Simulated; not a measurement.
This VTe8Mo3 structure is the end of a relaxation. The cell was found from a structure generator's guess, not taken from experiment.

The calculation used an electronic-structure code, DFT PBE, scalar-relativistic, plane waves, PAW. Cutoff 420 eV, Γ-centred mesh, Gaussian smearing, collinear spin.

```
V Te Mo
1.0
     3.56598    0.00000    0.00000
    -1.78299    3.08823    0.00000
     0.00000    0.00000   34.78418
V Te Mo
1 8 3
Cartesian
  0.0000 0.0000 0.0000
  0.0000 2.0588 6.8131
  0.0000 2.0588 15.5879
  0.0000 2.0588 24.3627
  0.0000 2.0588 33.0216
  0.0000 2.0588 1.7626
  0.0000 2.0588 10.4215
  0.0000 2.0588 19.1963
  0.0000 2.0588 27.9711
  0.0000 0.0000 8.6172
  0.0000 0.0000 17.3921
  0.0000 0.0000 26.1669
```

Energies over the elements count from the elements' standard structures at the same level, with no fitted energy shifts.

(1) Find its symmetry and describe it.

(2) How far does it lie from the elements in energy?

(3) Is it a metal?

(4) Which magnetic moments does it keep?

Answers

(1) P-6m2 (No. 187). Conventional cell: a = 3.566 Å, c = 34.784 Å. Around V lie 6 Te at 2.71 Å; around Te on its first site lie 3 Mo at 2.74 Å; Te on its second site has 3 Mo at 2.74 Å; around Mo on a site of symmetry 3m lie 6 Te at 2.74 Å; 3 more sites not described.

(2) −0.274 eV/atom. Whether it is stable depends on the other phases of the system, which aren't compared here.

(3) No, the gap on the 12×12×2 mesh is 0.16 eV.

(4) 0.08 μB per atom net, the space between the atoms included; by site: V 1.0 μB.

The last run used collinear spin, a 12×12×2 mesh (in the run's order of axes) for its 12-atom cell and Gaussian smearing of 0.10 eV. No dispersion correction is applied, so the spacing and binding between layers, chains or molecules are poorly described. Spin–orbit coupling, which can matter for Te, is left out. Kohn–Sham gaps at this level usually fall short of measured ones. The missing spin–orbit coupling can work the other way here. The reference form of Te is held partly by dispersion forces, which this level lacks. Another magnetic order may lie lower. Small gaps are read on the mesh alone, and bands can cross between its points. Symmetry constrained the relaxation, so the result can be a saddle point.

Wall times with 12 atoms in the input, where recorded: PBE single point, 65 s; PBE cell relaxation (3 runs), 6.1 to 13 min each. They ran on 4 threads of Arm Neoverse V2. Launch command: `dft run input.yaml --threads 4 --pin off --max-ram 8192MiB --backend cpu --events-out ev --progress --plain --runs-dir out`. This isn't a like-for-like benchmark. The hosts were shared, and the program was a development build.
